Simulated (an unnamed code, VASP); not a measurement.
# Cross-check of Si72O143 (V_O (F centre)) between VASP and the unnamed code, part 2 of 2

Wanted: the spread between two codes on one cell, functional and k mesh. The cell is taken from a series of runs on this material, whose earlier steps may have relaxed, scaled, displaced or heated it; both programs get it as it stands.

VASP 6.6.1 and the unnamed code.

So far. Step 2 (VASP: single point, PBE): The run ends at a pressure of -0.32 GPa, with forces up to 1.7 eV/Å.

## (3) the unnamed code: single point, PBE

Level of this step: the unnamed code beside VASP: Kohn-Sham DFT, plane waves, PBE (unnamed code).

The unnamed code runs on its default PAW (the set named soft_2) files.

The same cell, functional, mesh and smearing now go to the unnamed code.

Contents of input.yaml:

```yaml
crystal:
  lattice:
    - [-5.02102743, 8.69667461, 11.01895208]
    - [10.04205485, 0.0, 11.01895208]
    - [7.53154114, 13.04501191, 0.0]
  atoms:
    - { symbol: Si, position: [0.21100194704, 0.45249902385, 0.19317554831] }
    - { symbol: Si, position: [0.46409791895, 0.20281057927, 0.01762968257] }
    - { symbol: Si, position: [0.0354420983, 0.2974188709, 0.13568472569] }
    - { symbol: Si, position: [0.28511463607, 0.04665957613, 0.30080073881] }
    - { symbol: Si, position: [0.00070876823, -0.00134716474, 0.17331908546] }
    - { symbol: Si, position: [0.24935265681, 0.2504622397, 0.00653377714] }
    - { symbol: O, position: [0.01297068495, 0.09014252759, 0.07684223334] }
    - { symbol: O, position: [0.25936981062, 0.34044372187, 0.24410411334] }
    - { symbol: O, position: [0.23706906302, 0.02898478119, 0.22786641648] }
    - { symbol: O, position: [0.4943468777, 0.28440477373, 0.04541099146] }
    - { symbol: O, position: [0.15331436797, 0.28290536046, 0.09063054936] }
    - { symbol: O, position: [0.40316569919, 0.03176634226, 0.25655814474] }
    - { symbol: O, position: [0.23644881142, 0.15843364041, 0.31044140054] }
    - { symbol: O, position: [0.48639316795, 0.40201116341, 0.14952277047] }
    - { symbol: O, position: [0.01459916881, 0.21940215481, 0.24179816209] }
    - { symbol: O, position: [0.25788372164, 0.47086778855, 0.07624531523] }
    - { symbol: O, position: [0.0926669346, 0.46805941813, 0.2196731297] }
    - { symbol: O, position: [0.34512548607, 0.22078221709, 0.04829901716] }
    - { symbol: Si, position: [0.22119505557, 0.45535255098, 0.52486178562] }
    - { symbol: Si, position: [0.46803623901, 0.18671703595, 0.34476572807] }
    - { symbol: Si, position: [0.03847350281, 0.29828638509, 0.46956675485] }
    - { symbol: Si, position: [0.28596516114, 0.05164128008, 0.63372899962] }
    - { symbol: Si, position: [0.00125926898, 0.00160753404, 0.50856153444] }
    - { symbol: Si, position: [0.25012571958, 0.24796155172, 0.33976620797] }
    - { symbol: O, position: [0.01368744572, 0.0937101335, 0.41281783889] }
    - { symbol: O, position: [0.26496078339, 0.34355724524, 0.58056319326] }
    - { symbol: O, position: [0.23926415486, 0.03381016315, 0.55957380198] }
    - { symbol: O, position: [0.51173180011, 0.25482629223, 0.37640342933] }
    - { symbol: O, position: [0.15700113239, 0.27878725367, 0.42716118901] }
    - { symbol: O, position: [0.4038440012, 0.04088922565, 0.58880858536] }
    - { symbol: O, position: [0.23633949403, 0.16251498492, 0.64630651693] }
    - { symbol: O, position: [0.01226241174, 0.21934150173, 0.57408836225] }
    - { symbol: O, position: [0.26832155939, 0.46741111325, 0.40837858647] }
    - { symbol: O, position: [0.10247779723, 0.47532006853, 0.54996751325] }
    - { symbol: O, position: [0.34841948258, 0.21397113439, 0.37844142897] }
    - { symbol: Si, position: [0.21195036194, 0.45325710011, 0.85791360615] }
    - { symbol: Si, position: [0.46485424187, 0.20026249504, 0.68741582276] }
    - { symbol: Si, position: [0.03580382196, 0.29856826694, 0.80240153329] }
    - { symbol: Si, position: [0.28592150807, 0.04682093615, 0.96767245005] }
    - { symbol: Si, position: [-0.00189057803, 0.0013705288, 0.84204916572] }
    - { symbol: Si, position: [0.25026755918, 0.2516581318, 0.67637019977] }
    - { symbol: O, position: [0.01011087649, 0.09129292237, 0.74411242692] }
    - { symbol: O, position: [0.2597696631, 0.34096664356, 0.90882128718] }
    - { symbol: O, position: [0.23675619417, 0.03176436556, 0.89400264896] }
    - { symbol: O, position: [0.4940060348, 0.28186866057, 0.71645859543] }
    - { symbol: O, position: [0.15404030049, 0.28444190027, 0.76029030149] }
    - { symbol: O, position: [0.40421252028, 0.0299516884, 0.92471155442] }
    - { symbol: O, position: [0.23920337872, 0.15805311523, 0.97925007522] }
    - { symbol: O, position: [0.4865213656, 0.40606057631, 0.812198103] }
    - { symbol: O, position: [0.01208144128, 0.22003685982, 0.90770557254] }
    - { symbol: O, position: [0.25901977149, 0.4721571504, 0.74061212662] }
    - { symbol: O, position: [0.09364229065, 0.46958090406, 0.88363884997] }
    - { symbol: O, position: [0.34588919818, 0.21653813555, 0.71953135424] }
    - { symbol: Si, position: [0.21452897465, 0.95058232174, 0.18970047128] }
    - { symbol: Si, position: [0.46432111112, 0.69944938304, 0.02331530989] }
    - { symbol: Si, position: [0.03570707929, 0.79641680552, 0.13523185598] }
    - { symbol: Si, position: [0.28704722324, 0.54633448822, 0.30246182254] }
    - { symbol: Si, position: [-0.00258533087, 0.49945284535, 0.17664192725] }
    - { symbol: Si, position: [0.25037562551, 0.75035545558, 0.00641023889] }
    - { symbol: O, position: [0.01008637799, 0.59020131995, 0.07945484821] }
    - { symbol: O, position: [0.26287861169, 0.83924413978, 0.24267673967] }
    - { symbol: O, position: [0.23517002641, 0.52937936277, 0.23218143592] }
[... 48 lines left out ...]
    - { symbol: Si, position: [0.53558635763, 0.29390993534, 0.12880755149] }
    - { symbol: Si, position: [0.78669173302, 0.04750320851, 0.30067958861] }
    - { symbol: Si, position: [0.49911717113, 0.00090778305, 0.17133101612] }
    - { symbol: Si, position: [0.75000031305, 0.2486906453, 0.00773836816] }
    - { symbol: O, position: [0.51017788276, 0.09220003042, 0.07435149796] }
    - { symbol: O, position: [0.76045357706, 0.34249189576, 0.2471904339] }
    - { symbol: O, position: [0.73666133162, 0.0319572205, 0.22781555791] }
    - { symbol: O, position: [0.9858299878, 0.27971111746, 0.06389800023] }
    - { symbol: O, position: [0.65407208056, 0.28161813534, 0.09211634822] }
    - { symbol: O, position: [0.90492125065, 0.03018881368, 0.25789843761] }
    - { symbol: O, position: [0.742310476, 0.15932232784, 0.31058114206] }
    - { symbol: O, position: [0.98726019899, 0.40872098772, 0.1465751784] }
    - { symbol: O, position: [0.50698899045, 0.20603604922, 0.22651271766] }
    - { symbol: O, position: [0.76313041612, 0.4679584361, 0.07479643182] }
    - { symbol: O, position: [0.59531440128, 0.46679949838, 0.21380999226] }
    - { symbol: O, position: [0.84596883709, 0.21518089268, 0.04994852275] }
    - { symbol: Si, position: [0.71539611782, 0.45617803653, 0.52624649192] }
    - { symbol: Si, position: [0.966263313, 0.20474846222, 0.35837751141] }
    - { symbol: Si, position: [0.53646925552, 0.28478046395, 0.45976708877] }
    - { symbol: Si, position: [0.7868288408, 0.04800327077, 0.63507507293] }
    - { symbol: Si, position: [0.49853072756, -0.00201632149, 0.50841350716] }
    - { symbol: Si, position: [0.75203007878, 0.24934496826, 0.34233529155] }
    - { symbol: O, position: [0.50929489661, 0.0736354464, 0.39865653521] }
    - { symbol: O, position: [0.75888582512, 0.34267950603, 0.57790671175] }
    - { symbol: O, position: [0.74033137185, 0.03215955799, 0.55970861566] }
    - { symbol: O, position: [0.98894533188, 0.28478150872, 0.39491689991] }
    - { symbol: O, position: [0.6567233099, 0.27480870573, 0.43133460537] }
    - { symbol: O, position: [0.90517848535, 0.03215779677, 0.59357881901] }
    - { symbol: O, position: [0.73958055272, 0.15931049203, 0.64611179041] }
    - { symbol: O, position: [0.99589510001, 0.40934301569, 0.4826829404] }
    - { symbol: O, position: [0.50706959111, 0.21051497304, 0.56972246378] }
    - { symbol: O, position: [0.75484305537, 0.47066192641, 0.4086723461] }
    - { symbol: O, position: [0.59502186325, 0.48217764009, 0.56294867727] }
    - { symbol: O, position: [0.84838835593, 0.21931497858, 0.38315055931] }
    - { symbol: Si, position: [0.71409194286, 0.4506004787, 0.85776154413] }
    - { symbol: Si, position: [0.96418747173, 0.20334699057, 0.69078220612] }
    - { symbol: Si, position: [0.53535209658, 0.29597574017, 0.79742355621] }
    - { symbol: Si, position: [0.78554593373, 0.04718852322, 0.96901986192] }
    - { symbol: Si, position: [0.50045909967, -0.00145107658, 0.84013253541] }
    - { symbol: Si, position: [0.74972580823, 0.2510338209, 0.67454653544] }
    - { symbol: O, position: [0.5127402509, 0.09010690669, 0.74372249834] }
    - { symbol: O, position: [0.76329464538, 0.33948483099, 0.91067230902] }
    - { symbol: O, position: [0.73914457966, 0.02884478039, 0.89494171049] }
    - { symbol: O, position: [0.98962558848, 0.28088974695, 0.72785847255] }
    - { symbol: O, position: [0.65405916506, 0.28099198723, 0.76035515852] }
    - { symbol: O, position: [0.9036521204, 0.03556260462, 0.92695883675] }
    - { symbol: O, position: [0.73569531355, 0.15852121984, 0.9798174964] }
    - { symbol: O, position: [0.98698253382, 0.41006055297, 0.81277874412] }
    - { symbol: O, position: [0.50681465955, 0.2147347856, 0.90030624647] }
    - { symbol: O, position: [0.76283830533, 0.46891113016, 0.74081461716] }
    - { symbol: O, position: [0.59633766424, 0.46297768487, 0.88291029203] }
    - { symbol: O, position: [0.84579272101, 0.22106386489, 0.7158326917] }
    - { symbol: Si, position: [0.71297019593, 0.95319478681, 0.1906910962] }
    - { symbol: Si, position: [0.96348508314, 0.7013584069, 0.02468031862] }
    - { symbol: Si, position: [0.53609620724, 0.79704032287, 0.13487835598] }
    - { symbol: Si, position: [0.78191267428, 0.54829793773, 0.30307597713] }
    - { symbol: Si, position: [0.49960297408, 0.49599758826, 0.17234265126] }
    - { symbol: Si, position: [0.74920601254, 0.7492713953, 0.00762699546] }
    - { symbol: O, position: [0.50999453972, 0.58577842723, 0.07368662755] }
    - { symbol: O, position: [0.75887620515, 0.84215345148, 0.24637561422] }
    - { symbol: O, position: [0.73385703438, 0.53315870115, 0.22842591469] }
    - { symbol: O, position: [0.9865280736, 0.77965595873, 0.06262672042] }
    - { symbol: O, position: [0.65425073691, 0.78257366254, 0.09242694182] }
    - { symbol: O, position: [0.90056600617, 0.53028252289, 0.26101111784] }
    - { symbol: O, position: [0.73719170903, 0.66000698832, 0.3136403287] }
    - { symbol: O, position: [0.98854536812, 0.90843291906, 0.14408944613] }
    - { symbol: O, position: [0.51214603186, 0.72105226157, 0.24210574764] }
    - { symbol: O, position: [0.76307482535, 0.96811348731, 0.07421866835] }
    - { symbol: O, position: [0.59500004942, 0.96936914394, 0.21321993092] }
    - { symbol: O, position: [0.84551471023, 0.716584801, 0.04901569332] }
    - { symbol: Si, position: [0.71379309632, 0.95515556877, 0.52290597128] }
    - { symbol: Si, position: [0.96368802324, 0.70390656522, 0.35839479825] }
    - { symbol: Si, position: [0.53502755584, 0.79357341809, 0.47338770333] }
    - { symbol: Si, position: [0.79280666151, 0.54695346648, 0.63635519366] }
    - { symbol: Si, position: [0.49386986851, 0.51878171873, 0.52554827079] }
    - { symbol: Si, position: [0.74869095913, 0.75061501347, 0.34291215771] }
    - { symbol: O, position: [0.51473049637, 0.59996310351, 0.41815795853] }
    - { symbol: O, position: [0.75803459686, 0.8430914159, 0.57757740715] }
    - { symbol: O, position: [0.75279383556, 0.53085718546, 0.55626589553] }
    - { symbol: O, position: [0.98700048146, 0.78357830013, 0.39453600445] }
    - { symbol: O, position: [0.65287321529, 0.78133303582, 0.42858415118] }
    - { symbol: O, position: [0.91157236351, 0.53019676357, 0.59899918811] }
    - { symbol: O, position: [0.74413323882, 0.65844563845, 0.64619344105] }
    - { symbol: O, position: [0.99005487896, 0.91145570281, 0.47815659603] }
    - { symbol: O, position: [0.51311088629, 0.70879871159, 0.57499195501] }
    - { symbol: O, position: [0.76249556887, 0.96960062213, 0.40640731271] }
    - { symbol: O, position: [0.59512565211, 0.97623886304, 0.5465865864] }
    - { symbol: O, position: [0.84551103176, 0.71926456991, 0.38340289173] }
    - { symbol: Si, position: [0.71445914877, 0.95133506485, 0.85704139277] }
    - { symbol: Si, position: [0.96524312888, 0.70502125062, 0.69039864492] }
    - { symbol: Si, position: [0.53535686323, 0.79613143687, 0.80044104264] }
    - { symbol: Si, position: [0.78408723026, 0.54705050225, 0.96931198635] }
    - { symbol: Si, position: [0.49901895371, 0.49549091854, 0.84294324574] }
    - { symbol: Si, position: [0.75078859833, 0.75179589053, 0.67463736844] }
    - { symbol: O, position: [0.50921412564, 0.58855097025, 0.74822751898] }
    - { symbol: O, position: [0.76160994142, 0.83946566149, 0.90992533317] }
    - { symbol: O, position: [0.73540374964, 0.52953919779, 0.89658188218] }
    - { symbol: O, position: [0.99275894298, 0.78138941183, 0.7272572921] }
    - { symbol: O, position: [0.65378110957, 0.78044191884, 0.75965433671] }
    - { symbol: O, position: [0.90194591099, 0.53385306143, 0.92481185003] }
    - { symbol: O, position: [0.73534579526, 0.65826483618, 0.98070876294] }
    - { symbol: O, position: [0.98079358244, 0.91042531999, 0.81774468627] }
    - { symbol: O, position: [0.51036523843, 0.718262699, 0.90605159575] }
    - { symbol: O, position: [0.76180051351, 0.96909681259, 0.74000474972] }
    - { symbol: O, position: [0.59617343385, 0.96643373425, 0.88258815395] }
    - { symbol: O, position: [0.84638287963, 0.72478975196, 0.71608581479] }
  host:
    repeats: [2, 2, 3]
    atoms:
      - { symbol: Si, position: [0.428373, 0.90496033, 0.571627] }
      - { symbol: Si, position: [0.928373, 0.40496033, 0.071627] }
      # ... 16 more atoms of the perfect host
basis:
  ecutwfc: 420
  xc_grid: 2
hamiltonian:
  xc: pbe
kpoints:
  mp_grid: { grid: [1, 1, 1] }
magnetization:
  spin_polarized: true
  initial_magnetization: 0
  spin_locking: { lock_magnetization: hard }
scf:
  occupations: { method: fermi_dirac, width: 0.01 }
  max_iter: 60
  n_extra_bands: 16
  lower_state_search: "off"
output:
  forces: true
checkpoint:
  read: "../exc.ground.q0.run"
  write: "../exc0_q0.ground.l1.25.run"
  compress: false
  write_wavefunctions: false
  write_every: 100000
```

The run is started by

```sh
$ dft run input.yaml --threads 4 --pin off --max-ram 18841MiB --backend cpu --events-out ev --progress --plain --runs-dir out
```

Numbers of over 12 decimals in the logs are rounded to 6 here.

The program printed:

```text
Warning: checkpoint.read: the run can stay near the saved state's solution: 215 site(s) moved relative to the saved geometry (max |Δs| = 6.633e-2 fractional); the SCF starts from the saved state under `checkpoint.density_extrapolation: transplant`, in force with no word given; its orbitals are not used off its sites. A run without `checkpoint.read` takes nothing of the state. A lower free energy from it at the same positions (and U, V and field ramp, if any) shows a solution that this start missed, and an equal or higher one rules none out (checkpoint.read, Limitations, in the input reference)
scf.n_extra_bands = 16 over 573 filled bands (N_el = 1146.0): the run solves 589 bands
Engine: dft, aarch64-unknown-linux-gnu
Pseudopotentials: kind: paw
Pseudopotential: Si, paw, valence charge 4, recommended cutoff 420 eV (normal), Si.paw
Pseudopotential: O, paw, valence charge 6, recommended cutoff 420 eV (normal), O.paw
Functional definition: PBE
  parameter kappa = 0.804
  parameter beta = 0.066725
  exchange = pbe_x(kappa = kappa, mu = beta*pi^2/3)
  correlation = pbe_c(beta = beta)
Crystal: 215 atoms, lattice volume = 2886.937 Å³
Basis set: ecut = 420 eV, 56409 PW (Γ), exchange–correlation on 200×200×216 points (8 copies of the dense FFT grid, shifted against one another)
Bands: 589, of which v1, the nominal top of the filled ones, is band 573 counted from 1 (572 counted from 0)
Symmetry: 1 space group operations
Space group: P1 (ITA 1), of the structure as read, at distance tolerance 1.4e-4 Å
k-points: 1
Non-local potential: Si, projectors of the file, l = 0: 2, l = 1: 2, l = 2: 2
Non-local potential: O, projectors of the file, l = 0: 2, l = 1: 2, l = 2: 1
PAW form: soft (Blöchl's): semilocal exchange-correlation on the pseudo side does not see the compensation charge
PAW one-centre angular grid: Si, 110 points (default); XC on 64 Gauss nodes
PAW one-centre angular grid: O, 110 points (default); XC on 64 Gauss nodes
Initial density: read from a saved state, or passed on in memory by an earlier SCF of this step, an earlier step, the calling program or the single point that the run made first, carried with its atoms to this geometry
Initial wavefunctions: pseudopotential atomic-orbital guess
Functional: x = pbe(κ = 0.804, μ = 0.219515), c = pbe(β = 0.066725)
iter 1 solved again at ethr=1.69e-3 eV; its pass at ethr=3.10e-3 eV (dr2=1.94e1 eV) is discarded
SCF iter   1: F=—  HF=-127164.565408 eV  |F-HF|=—  |Δ(HF+E_count)|=         —  Δρ=1.47e-2 (↑1.47e-2 ↓1.47e-2)  dr2=1.93e1  dr2_m=0.00e0  M=0.000 μB ∫|m|=0.000 μB  β_m=0.30  ethr=1.69e-3  ⟨swp⟩=2.0  Hψ=3374  notcnv=0
preconditioner: auto → Resta (q_TF=auto, 2.339 Å⁻¹)  ε∞=3.9  [insulator: Δε(μ)=1.612 eV  Ē_g=13.765 eV  σ=0.010 eV  W_gap=1.00  n_scr=624 (ndim 8)  ℏωp=23.4 eV  f_vac=0.146  D(μ)=0.00/eV (n_scr^D=0)  ε∞_Penn≈3.9]
spin=Collinear: Resta preconditioning applied to the charge; magnetization (m = ρ↑ − ρ↓) channel mixes plain (no charge-response kernel on spin).
SCF iter   2: F=—  HF=-127161.531144 eV  |F-HF|=—  |Δ(HF+E_count)|=    3.03e0  Δρ=9.77e-3 (↑9.77e-3 ↓9.77e-3)  dr2=7.87e0  dr2_m=0.00e0  M=0.000 μB ∫|m|=0.000 μB  β_m=0.54  ethr=1.69e-3  ⟨swp⟩=3.0  Hψ=1298  notcnv=0
SCF iter   3: F=—  HF=-127160.264343 eV  |F-HF|=—  |Δ(HF+E_count)|=    1.27e0  Δρ=2.74e-3 (↑2.74e-3 ↓2.74e-3)  dr2=6.35e-1  dr2_m=0.00e0  M=0.000 μB ∫|m|=0.000 μB  β_m=0.60  ethr=6.87e-4  ⟨swp⟩=3.0  Hψ=1282  notcnv=0  defer=8
SCF iter   4: F=—  HF=-127160.330115 eV  |F-HF|=—  |Δ(HF+E_count)|=   6.58e-2  Δρ=7.21e-4 (↑7.21e-4 ↓7.21e-4)  dr2=6.51e-2  dr2_m=0.00e0  M=0.000 μB ∫|m|=0.000 μB  β_m=0.68  ethr=5.54e-5  ⟨swp⟩=3.0  Hψ=1124  notcnv=0  defer=8
SCF iter   5: F=—  HF=-127160.346958 eV  |F-HF|=—  |Δ(HF+E_count)|=   1.68e-2  Δρ=4.34e-4 (↑4.34e-4 ↓4.34e-4)  dr2=3.94e-2  dr2_m=0.00e0  M=0.000 μB ∫|m|=0.000 μB  β_m=0.64  ethr=5.68e-6  ⟨swp⟩=3.0  Hψ=1030  notcnv=0  defer=8
SCF iter   6: F=—  HF=-127160.348981 eV  |F-HF|=—  |Δ(HF+E_count)|=   2.02e-3  Δρ=1.26e-4 (↑1.26e-4 ↓1.26e-4)  dr2=2.42e-3  dr2_m=0.00e0  M=0.000 μB ∫|m|=0.000 μB  β_m=0.73  ethr=3.44e-6  ⟨swp⟩=3.0  Hψ=878  notcnv=0  defer=8
SCF iter   7: F=—  HF=-127160.350431 eV  |F-HF|=—  |Δ(HF+E_count)|=   1.45e-3  Δρ=6.69e-5 (↑6.69e-5 ↓6.69e-5)  dr2=5.20e-4  dr2_m=0.00e0  M=0.000 μB ∫|m|=0.000 μB  β_m=0.70  ethr=2.11e-7  ⟨swp⟩=3.0  Hψ=1135  notcnv=0  defer=8
SCF iter   8: F=—  HF=-127160.350641 eV  |F-HF|=—  |Δ(HF+E_count)|=   2.10e-4  Δρ=1.29e-5 (↑1.29e-5 ↓1.29e-5)  dr2=2.53e-5  dr2_m=0.00e0  M=0.000 μB ∫|m|=0.000 μB  β_m=0.85  ethr=4.53e-8  ⟨swp⟩=3.0  Hψ=1131  notcnv=0  defer=8
SCF iter   9: F=—  HF=-127160.354989 eV  |F-HF|=—  |Δ(HF+E_count)|=   4.35e-3  Δρ=1.00e-5 (↑1.00e-5 ↓1.00e-5)  dr2=9.37e-6  dr2_m=0.00e0  M=0.000 μB ∫|m|=0.000 μB  β_m=0.74  ethr=2.21e-9  ⟨swp⟩=3.0  Hψ=1139  notcnv=0  defer=8
[...]
atom  51  O     -0.04478312    -0.16044277     0.28537968
  atom  52  O     -0.01924851     0.00621459     0.02246429
  atom  53  O     -0.03923696     0.00899536     0.03113077
  atom  54  Si    -0.00290116    -0.00419653    -0.00551890
  atom  55  Si     0.00023104     0.00519719    -0.01021290
  atom  56  Si     0.00447004     0.00479455    -0.00267785
  atom  57  Si    -0.00809147     0.04171878    -0.01056898
  atom  58  Si     0.01196436     0.00242550    -0.01238355
  atom  59  Si     0.00562651     0.00531928     0.00336088
  atom  60  O     -0.00251589    -0.00468338     0.00480556
  atom  61  O      0.00122850     0.01090617    -0.00678419
  atom  62  O     -0.00555340     0.00424289    -0.00024203
  atom  63  O      0.01027917     0.02994050     0.00770544
  atom  64  O     -0.00395569    -0.00314015    -0.00060273
  atom  65  O     -0.01876514    -0.03513398    -0.01114811
  atom  66  O      0.01106298     0.00332694     0.01232110
  atom  67  O     -0.01566464     0.01046491    -0.01113493
  atom  68  O     -0.00073069    -0.00585861     0.00623017
  atom  69  O      0.00198615    -0.00121829     0.00010209
  atom  70  O     -0.00185786     0.00003254     0.00127588
  atom  71  O     -0.01051166     0.00632104     0.00859028
  atom  72  Si     0.01870131    -0.02505862     0.00522217
  atom  73  Si    -0.08884281     0.15522076    -0.09573905
  atom  74  Si     0.00437250    -0.00972501    -0.00611236
[...]
atom 208  O     -0.01987476    -0.00365505     0.00834196
  atom 209  O      0.00216699    -0.00009212    -0.00456267
  atom 210  O      0.00202371     0.00391601     0.00784161
  atom 211  O     -0.07491555     0.03757693     0.01059178
  atom 212  O      0.00293610     0.00390901    -0.00159986
  atom 213  O      0.00280085     0.00249092    -0.00106947
  atom 214  O     -0.00281457     0.00408772     0.00203347
  atom 215  O     -0.00760551    -0.01467133     0.00136260
  max |Σ_I F_I| component: 3.95e-5 eV/Å
```

It took 87 s on 4 threads of Arm Neoverse V1, shared host; peak memory 5 GiB.

## (4) Comparison

Known differences besides the potentials themselves: the cutoff is 420 eV in the unnamed code and 520 eV in VASP (PREC = Accurate, projectors in real space). Total energies have different zeros and are not compared.

Forces on 7 of the 215 atoms, those with the largest forces and the largest differences (eV/Å; atoms numbered as in POSCAR):

```
atom         unnamed x, y, z            VASP x, y, z
Si45     1.059, 0.829, 0.984     1.089, 0.819, 0.998
Si65  -1.378, -0.259, -0.219  -1.407, -0.247, -0.238
 O88     0.695, 0.485, 0.396     0.697, 0.491, 0.393
O122     0.321, 0.446, 0.285     0.315, 0.452, 0.283
O125  -0.571, -0.621, -0.893  -0.545, -0.622, -0.901
O126    -0.495, 0.254, 0.165    -0.488, 0.255, 0.168
O160   0.065, -0.432, -0.355   0.073, -0.429, -0.355
```

The forces differ by 6.3 meV/Å r.m.s., which is 5.0 % of the r.m.s. force of 0.126 eV/Å (both taken over all components).

## (5) What came out

| Property | Result |
| --- | --- |
| r.m.s. force difference (single point, PBE) | 6.3 meV/Å |

The r.m.s. force difference is 6.3 meV/Å (single point, PBE), within the 12 meV/Å picked in this series as the mark of a large difference. How closely two codes agree says nothing of how well the functional describes the real material.

[Lines on the potential files, build, host, timing and source positions are cut from VASP's logs without a mark.]

[Logs are printed without paths, hosts, clocks, repeated set-up lines and the standing remarks that a program may print on its own settings, such as how far it seeks lower states.]

[Hosts, paths, dates, database ids (printed as entryN), source tags and the programs' standing remarks are cut or masked in the printed files.]

[VASP runs that did not converge can be left out without a line of their own.]
